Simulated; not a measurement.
A crystal relaxed with r2SCAN has space group P-4m2 (No. 115) and a = 3.138 Å, c = 4.423 Å.

| atom | site | x | y | z |
| --- | --- | --- | --- | --- |
| Xx | 1a | 0.0000 | 0.0000 | 0.0000 |
| N | 2g | 0.0000 | 0.5000 | 0.2391 |
| Ga | 1c | 0.5000 | 0.5000 | 0.5000 |

With r2SCAN the gap is 3.37 eV and direct, at Γ. The HSE06 gap is direct at Γ: 4.16 eV. Meshes: r2SCAN 8×8×6, HSE06 6×6×4. r2SCAN's ε∞ is 4.8 along all three axes, to this precision.

Q: Which element is Xx?
A. In
B. Al
C. Tl
D. B

A: B. Xx is Al: AlGaN₂, ordered on the zincblende lattice (P-4m2) with 4 atoms a cell. Al has 4 N at 1.89 Å; N has 2 Al at 1.89 Å and 2 Ga at 1.95 Å; Ga has 4 N at 1.95 Å.

(Calculated; spin-unpolarised; the phase may be known or hypothetical.)

The meshes of the hybrids are coarse, so their gaps aren't converged to the digits shown.

Run times: 7 timed runs behind this (inputs of 4 atoms) took 3.6 to 57 s of wall time each (median 19 s), on 2 threads of Arm Neoverse V2. The hosts were shared, and the program was a development build.
